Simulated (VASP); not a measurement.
# HfS2 in VASP: notebook, part 2 of 2

VASP 6.6.1.

**4. Work function, HSE06**

POSCAR reads:

```
HfS2                                    
1.0
    3.6101928670      0.0000000000      0.0000000000
   -1.8050964335      3.1265187395      0.0000000000
    0.0000000000      0.0000000000     18.8800000000
  S               Hf            
     2     1
Direct
     0.3333330000000032    0.6666669999999968    0.4230165235899804
     0.6666669999999968    0.3333330000000032    0.5769834764100195
     0.0000000000000000    1.0000000000000000    0.5000000000000000
```

INCAR.step1 reads:

```
SYSTEM = HfS2
  PREC = Accurate
  ENCUT = 520
  EDIFF = 1E-5
  ISMEAR = 0
  SIGMA = 0.03
  LREAL = .FALSE.
  LASPH = .TRUE.
  NELM = 100
  ALGO = Normal
  ISIF = 2
  LWAVE = .TRUE.
  LDIPOL = .TRUE.
  IDIPOL = 3
  DIPOL = 0.5 0.5 0.500
  GGA = PE
  KPAR = 4
```

INCAR.step2 reads:

```
SYSTEM = HfS2
  PREC = Accurate
  ENCUT = 520
  EDIFF = 1E-7
  ISMEAR = 0
  SIGMA = 0.03
  LREAL = .FALSE.
  LASPH = .TRUE.
  NELM = 100
  ALGO = Normal
  ISIF = 2
  LWAVE = .FALSE.
  LCHARG = .TRUE.
  LDIPOL = .TRUE.
  IDIPOL = 3
  DIPOL = 0.5 0.5 0.500
  GGA = PE
  LHFCALC = .TRUE.
  HFSCREEN = 0.2
  PRECFOCK = Fast
  LVHAR = .TRUE.
  LVACPOTAV = .TRUE.
  ISTART = 1
  KPAR = 4
```

KPOINTS reads:

```
regular mesh
0
G
  6 6 1
  0 0 0
```

Potentials or basis: VASP PAW PBE potentials, release 64 (S, Hf_pv).

Run with:

```bash
$ cat potpaw_PBE.64/S/POTCAR potpaw_PBE.64/Hf_pv/POTCAR > POTCAR
$ cp INCAR.step1 INCAR
$ mpirun -np 4 vasp_std > vasp.out
$ cp INCAR.step2 INCAR
$ mpirun -np 4 vasp_std > vasp.out
```

OUTCAR:

```text
SYSTEM = HfS2
   PREC = Accurate
   ENCUT = 520
   EDIFF = 1E-7
   ISMEAR = 0
   LREAL = .FALSE.
   LASPH = .TRUE.
   NELM = 100
   ISIF = 2
   GGA = PE
   LHFCALC = .TRUE.
   HFSCREEN = 0.2
   PRECFOCK = Fast
   ISTART = 1

 ion  position               nearest neighbor table
   1  0.333  0.667  0.423-   3 2.54   3 2.54   3 2.54
   2  0.667  0.333  0.577-   3 2.54   3 2.54   3 2.54
   3  0.000  0.000  0.500-   1 2.54   2 2.54   2 2.54   1 2.54   2 2.54   1 2.54

  LATTYP: Found a hexagonal cell.
 ALAT       =     3.6101928670
 C/A-ratio  =     5.2296375001

  Lattice vectors:

 A1 = (   3.6101928670,   0.0000000000,   0.0000000000)
 A2 = (  -1.8050964335,   3.1265187395,   0.0000000000)
 A3 = (   0.0000000000,   0.0000000000,  18.8800000000)

Analysis of symmetry for initial positions (statically):
=====================================================================
 Subroutine PRICEL returns:
 Original cell was already a primitive cell.

 Routine SETGRP: Setting up the symmetry group for a
[... 180 lines left out ...]
      6      -8.5243      2.00000
      7      -6.8597      2.00000
      8      -6.8596      2.00000
      9      -4.9700      2.00000
     10      -3.9489      2.00000
     11      -3.9488      2.00000
     12      -0.9588      0.00000
     13      -0.9588      0.00000
     14      -0.1734      0.00000
[... 95 lines left out ...]
      2     -36.7049      2.00000
      3     -36.6202      2.00000
      4     -16.5715      2.00000
      5     -16.5715      2.00000
      6      -8.1050      2.00000
      7      -7.7974      2.00000
      8      -7.7974      2.00000
      9      -6.0877      2.00000
     10      -6.0877      2.00000
     11      -6.0167      2.00000
     12      -0.1129      0.00000
     13       0.7445      0.00000
     14       0.7445      0.00000
     15       3.0676      0.00000

------------------------ aborting loop because EDIFF is reached ----------------------------------------

  FORCE on cell =-STRESS in cart. coord.  units (eV):
  Direction    XX          YY          ZZ          XY          YZ          ZX
  --------------------------------------------------------------------------------------
  -------------------------------------------------------------------------------------
  Total        0.1718057      0.1718057     -0.5873796     -0.0000000      0.0000000     -0.0000000
  in kB        1.2916795      1.2916795     -4.4160706     -0.0000000      0.0000000     -0.0000000
  external PRESSURE =      -0.6109039 kB  Pullay stress =       0.0000000 kB

 VOLUME and BASIS-vectors are now :
 -----------------------------------------------------------------------------
  energy-cutoff  :      520.00
  volume of cell :      213.10
      direct lattice vectors                 reciprocal lattice vectors
     3.610192867  0.000000000  0.000000000     0.276993512  0.159922278  0.000000000
    -1.805096433  3.126518739  0.000000000     0.000000000  0.319844557  0.000000000
     0.000000000  0.000000000 18.880000000     0.000000000  0.000000000  0.052966102

 POSITION                                       TOTAL-FORCE (eV/Angst)
 -----------------------------------------------------------------------------------
     -0.00000      2.08435      7.98655         0.000000     -0.000000      0.192166
      1.80510      1.04217     10.89345        -0.000000      0.000000     -0.192166
      0.00000      0.00000      9.44000         0.000000      0.000000      0.000000
 -----------------------------------------------------------------------------------
    total drift:                                0.000000      0.000000      0.000000

  FREE ENERGIE OF THE ION-ELECTRON SYSTEM (eV)
  ---------------------------------------------------
  free  energy   TOTEN  =       -27.0259287786 eV

  energy  without entropy=      -27.0259287786  energy(sigma->0) =      -27.02592878

 vacuum level on the upper side and lower side of the slab         3.007         3.007
```

OSZICAR.step1:

```text
N       E                     dE             d eps       ncg     rms          rms(c)
DAV:   1     0.111428645805E+03    0.11143E+03   -0.10100E+04   250   0.113E+03
DAV:   2    -0.118968341516E+02   -0.12333E+03   -0.11862E+03   266   0.201E+02
DAV:   3    -0.245221176024E+02   -0.12625E+02   -0.12594E+02   301   0.644E+01
[... 12 lines left out ...]
DAV:  16    -0.229057975540E+02   -0.46261E-04   -0.36134E-06   224   0.815E-03    0.193E-02
DAV:  17    -0.229058235656E+02   -0.26012E-04   -0.58467E-06   210   0.991E-03    0.105E-02
DAV:  18    -0.229058464426E+02   -0.22877E-04   -0.12687E-06   182   0.487E-03    0.671E-03
DAV:  19    -0.229058607411E+02   -0.14299E-04   -0.77817E-07   189   0.310E-03    0.665E-03
DAV:  20    -0.229058700119E+02   -0.92708E-05   -0.53769E-07   196   0.272E-03
   1 F= -.22905870E+02 E0= -.22905870E+02  d E =-.278752E-14
```

Run time: 6.8 min. Hardware: 4 MPI ranks of Intel Xeon Platinum 8375C at 2.90GHz (Ice Lake), shared host; peak memory 0.42 GiB.

Results:

```yaml
Free_energy: -27.0259 eV
Largest_force: 0.192 eV/Å
Band_gap_on_the_k_mesh: 2.02 eV, indirect (least direct gap 2.99 eV)
Ionisation_potential_of_the_upper_face: 6.96 eV
```

Forces in eV/Å, atoms in the order of the input:
```
S    0.000  0.000  0.192
S    0.000  0.000 -0.192
Hf   0.000  0.000  0.000
```

Caveat: the PAW data sets were made with another functional, which shifts forces and pressure a little; spin-orbit coupling is left out, which moves the levels of the heavy elements.

**5. Work function, PBE0**

POSCAR is that of step 4.

INCAR.step1 is that of step 4.

INCAR.step2: that of step 4 with these lines changed.

```diff
@@ -18,3 +18,3 @@
   LHFCALC = .TRUE.
-  HFSCREEN = 0.2
+  AEXX = 0.25
   PRECFOCK = Fast
```

KPOINTS is that of step 4.

Potentials or basis: VASP PAW PBE potentials, release 64 (S, Hf_pv).

Run with:

```bash
$ cat potpaw_PBE.64/S/POTCAR potpaw_PBE.64/Hf_pv/POTCAR > POTCAR
$ cp INCAR.step1 INCAR
$ mpirun -np 4 vasp_std > vasp.out
$ cp INCAR.step2 INCAR
$ mpirun -np 4 vasp_std > vasp.out
```

OUTCAR:

```text
SYSTEM = HfS2
   PREC = Accurate
   ENCUT = 520
   EDIFF = 1E-7
   ISMEAR = 0
   LREAL = .FALSE.
   LASPH = .TRUE.
   NELM = 100
   ISIF = 2
   GGA = PE
   LHFCALC = .TRUE.
   AEXX = 0.25
   PRECFOCK = Fast
   ISTART = 1

 ion  position               nearest neighbor table
   1  0.333  0.667  0.423-   3 2.54   3 2.54   3 2.54
   2  0.667  0.333  0.577-   3 2.54   3 2.54   3 2.54
   3  0.000  0.000  0.500-   1 2.54   2 2.54   2 2.54   1 2.54   2 2.54   1 2.54

  LATTYP: Found a hexagonal cell.
[... 314 lines left out ...]
  FORCE on cell =-STRESS in cart. coord.  units (eV):
  Direction    XX          YY          ZZ          XY          YZ          ZX
  --------------------------------------------------------------------------------------
  -------------------------------------------------------------------------------------
  Total        0.1447337      0.1447337     -0.6078450      0.0000000      0.0000000      0.0000000
  in kB        1.0881453      1.0881453     -4.5699350      0.0000000      0.0000000      0.0000000
  external PRESSURE =      -0.7978814 kB  Pullay stress =       0.0000000 kB

 VOLUME and BASIS-vectors are now :
 -----------------------------------------------------------------------------
  energy-cutoff  :      520.00
  volume of cell :      213.10
      direct lattice vectors                 reciprocal lattice vectors
     3.610192867  0.000000000  0.000000000     0.276993512  0.159922278  0.000000000
    -1.805096433  3.126518739  0.000000000     0.000000000  0.319844557  0.000000000
     0.000000000  0.000000000 18.880000000     0.000000000  0.000000000  0.052966102

 POSITION                                       TOTAL-FORCE (eV/Angst)
 -----------------------------------------------------------------------------------
     -0.00000      2.08435      7.98655         0.000000      0.000000      0.189799
      1.80510      1.04217     10.89345        -0.000000      0.000000     -0.189799
      0.00000      0.00000      9.44000         0.000000      0.000000      0.000000
 -----------------------------------------------------------------------------------
    total drift:                                0.000000      0.000000      0.000000

  FREE ENERGIE OF THE ION-ELECTRON SYSTEM (eV)
  ---------------------------------------------------
  free  energy   TOTEN  =       -29.0540101931 eV

  energy  without entropy=      -29.0540101931  energy(sigma->0) =      -29.05401019

 vacuum level on the upper side and lower side of the slab         3.007         3.007
```

OUTCAR.step1:

```text
SYSTEM = HfS2
   PREC = Accurate
   ENCUT = 520
   EDIFF = 1E-5
   ISMEAR = 0
   LREAL = .FALSE.
   LASPH = .TRUE.
[... 340 lines left out ...]
      1.80510      1.04217     10.89345         0.000000      0.000000      0.065408
      0.00000      0.00000      9.44000         0.000000      0.000000      0.000000
 -----------------------------------------------------------------------------------
    total drift:                                0.000000      0.000000      0.000000

  FREE ENERGIE OF THE ION-ELECTRON SYSTEM (eV)
  ---------------------------------------------------
  free  energy   TOTEN  =       -22.9058700119 eV

  energy  without entropy=      -22.9058700119  energy(sigma->0) =      -22.90587001

 vacuum level on the upper side and lower side of the slab         2.754         2.754
```

Run time: 4.6 min. Hardware: 4 MPI ranks of Intel Xeon Platinum 8375C at 2.90GHz (Ice Lake), shared host; peak memory 0.32 GiB.

Results:

```
Free energy                            : -29.0540 eV
Largest force                          : 0.190 eV/Å
Band gap on the k mesh                 : 2.70 eV, indirect (least direct gap 3.68 eV)
Ionisation potential of the upper face : 7.30 eV
```

Forces in eV/Å, atoms in the order of the input:
```
S    0.000  0.000  0.190
S    0.000  0.000 -0.190
Hf   0.000  0.000  0.000
```

Levels at points of the mesh, in eV from the valence-band top:
```
           k point  band 9  band 10  band 11  band 12  band 13  band 14
(0.00, 0.00, 0.00)   -1.05     0.00     0.00     3.68     3.68     4.47
(0.50, 0.00, 0.00)   -2.64    -1.53    -1.22     2.70     6.03     6.13
```

Caveat: the PAW data sets were made with another functional, which shifts forces and pressure a little; spin-orbit coupling is left out, which moves the levels of the heavy elements.

**6. Summary**

| level | spin | k mesh | further INCAR settings | grid for exact exchange (PRECFOCK) | screening parameter | exchange at q = 0 | gap on the mesh (eV) | largest force (eV/Å) |
| --- | --- | --- | --- | --- | --- | --- | --- | --- |
| PBE | off | 12 × 12 × 1 | ALGO = Fast; EDIFF = 1e-07 | - | - | - | 1.21 | 0.07 |
| PBE | non-collinear, zero start, SOC | 12 × 12 × 1 | ALGO = Fast; EDIFF = 1e-07 | - | - | - | - | 0.08 |
| HSE06 | off | 6 × 6 × 1 | ALGO = Normal; EDIFF = 1e-07 | Fast | 0.2 1/A | - | 2.02 | 0.19 |
| PBE0 | off | 6 × 6 × 1 | ALGO = Normal; EDIFF = 1e-07 | Fast | - | default | 2.70 | 0.19 |

Alike in all rows: task work function; potentials or basis VASP PAW PBE potentials, release 64 (S, Hf_pv); cell as given; cutoff (eV) 520; smearing gaussian 0.03 eV.

On the cell as given the gap runs from 1.21 eV (PBE) to 2.70 eV (PBE0); the meshes differ, which moves gaps too.

Caveats: spin-orbit coupling is left out, which moves the levels of the heavy elements (some runs); the PAW data sets were made with another functional, which shifts forces and pressure a little (some runs).

Total energies depend on the potentials used, so only differences within one code and one set of settings carry meaning.
